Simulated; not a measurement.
# Course of a relaxation: AlPO

Recipe of this trial structure of AlPO: close-packed anion layers stacked AB, with sites between them filled layer by layer (P3m1, No. 156) (elements of the layers in order: P O). Its size is a rough estimate.

```yaml
crystal:
  lattice:
    - [2.76816, 0.00000, 0.00000]
    - [-1.38408, 2.39730, 0.00000]
    - [0.00000, 0.00000, 5.51895]
  atoms:
    - { symbol: Al, position: [0.66667, 0.33333, 0.68130] }
    - { symbol: P, position: [0.00000, 0.00000, 0.00000] }
    - { symbol: O, position: [0.33333, 0.66667, 0.47470] }
```

The calculation used an electronic-structure code, DFT PBE+D3(BJ), scalar-relativistic, plane waves, PAW. Cutoff 420 eV, Gaussian smearing, Γ-centred meshes. Cell and atoms relax first on a coarse mesh and then on a finer one. In between, the cell is made exact in the group found at 0.06 Å. In metals the finer mesh still leaves noise of several meV/atom or more. The steps can't lower the symmetry of their start. No spin polarisation in the relaxation; trial moments died out in a coarse test.

Steps on the 6×6×4 mesh (3 atoms, 13 steps). The free energy counts from the last step; some steps are skipped; the plane-wave basis is renewed at times, which shifts energy and pressure.

```
step  ΔF (meV/atom)  V (Å³/atom)  P (GPa)  largest force component (eV/Å)
   1          453.8        12.21     4.67                           6.648
   2          182.1        12.82    -3.13                           3.486
   4           19.1        13.38     4.67                           0.969
   5            8.3        13.89    -1.13                           0.021
   6            7.3        13.67    -0.09                           0.058
   8            7.2        13.75     0.04                           0.029
   9            0.8        13.75     0.76                           0.031
  10            0.5        13.93     0.18                           0.009
  12            0.1        14.01     0.01                           0.001
  13            0.0        14.01     0.02                           0.001
```

The relaxed structure, after a last relaxation on the converged mesh:

```yaml
crystal:
  lattice:
    - [2.83714, 0.00000, 0.00000]
    - [-1.41857, 2.45703, 0.00000]
    - [0.00000, 0.00000, 5.96741]
  atoms:
    - { symbol: Al, position: [0.66667, 0.33333, 0.64015] }
    - { symbol: P, position: [0.00000, 0.00000, 0.99673] }
    - { symbol: O, position: [0.33333, 0.66667, 0.51911] }
```

The symmetry stays P3m1 (No. 156). The volume per atom grows by 13.6 %, from 12.2 to 13.9 Å³. The shortest distance goes from 1.96 Å (Al–O) to 1.79 Å (Al–O). The energy falls by about 0.51 eV/atom (the start's value is from the coarse mesh). Al is surrounded by 3 O at 1.79 Å and 3 P at 2.69 Å; P has 3 Al at 2.69 Å and 6 P at 2.84 Å; around O lie 3 Al at 1.79 Å.

For AlPO, the volume per atom is 13.9 Å³. The density is 3.0 g/cm³, the energy over the elements is −1.40 eV/atom and the gap on the 18×18×8 mesh of the 3-atom cell is 0 eV (a metal).

The zero of energy is the elements' standard structures at the same level (O₂ as a molecule); no fitted shifts are applied. The references include black phosphorus.

The last run used Gaussian smearing of 0.10 eV. A structure relaxed within its symmetry needn't be a true minimum. In all, the 3 runs took 2.6 min on 1 thread of Arm Neoverse V1 (shared host).
